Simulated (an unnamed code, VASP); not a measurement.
## One calculation of CuO, two programs

```
Cu O
1.0
     3.17953    0.00000    0.00000
    -1.58977    2.75356    0.00000
     0.00000    0.00000    4.43149
Cu O
2 2
Direct
  0.00000 0.00000 0.00000
  0.00000 0.00000 0.50000
  0.33333 0.66667 0.25000
  0.66667 0.33333 0.75000
```

Measurements of this composition are mostly on another form, of space group No. 15.

Alike in both runs: functional LDA; k mesh 10 × 10 × 6; occupations fermi-dirac, width 0.05 eV; no spin polarisation.

|  | VASP | unnamed code |
| --- | --- | --- |
| version | VASP 6.6.1 | unnamed code |
| potentials or method | VASP PAW LDA potentials, release 64 (Cu, O) | unnamed-code PAW |
| plane-wave cutoff (eV) | 520 | 420 |
| valence electrons in the cell | 34 | 50 |
| task | single point | projected density of states |

```tsv
	VASP	unnamed code	unnamed code less VASP
gap on the k mesh at the Fermi level (eV)	none	none	-
pressure (GPa)	-9.4	-9.9	-0.46
largest component of the traceless stress (GPa)	29.28	29.00	-0.282
```

A gap of «none» marks a metal or a gap that the smearing closes. The two sets of potentials don't hold the same shells in valence.

Caveats: the run has no spin polarisation; semilocal functionals often make such compounds metallic where correlation or magnetic order opens a gap, which also shifts bond lengths; the pressure holds a Pulay correction of +1.0 GPa for the finite cutoff (unnamed code); the PAW data sets come from PBE, with cores solved anew for the run's functional, which leaves a small shift of forces and pressure (unnamed code); the density of states is complete only up to the lowest level of the last band computed (unnamed code).

Cost of the runs:

|  | VASP | unnamed code |
| --- | --- | --- |
| wall time | not given | 5.8 s |
| run on | 1 core | 2 threads |
| processor | Intel Xeon 6975P-C (Granite Rapids) | Arm Neoverse V2 |
| launch command | `mpirun -np 1 vasp_std > vasp.out` | `dft run input.yaml --threads 2 --pin off --max-ram 5632MiB --backend cpu --events-out ev --progress --plain --runs-dir out` |

Each run was timed once on a shared host, so it is rough. A time includes anything else that the run computed. The unnamed code was a development build. These times show the scale of the cost.
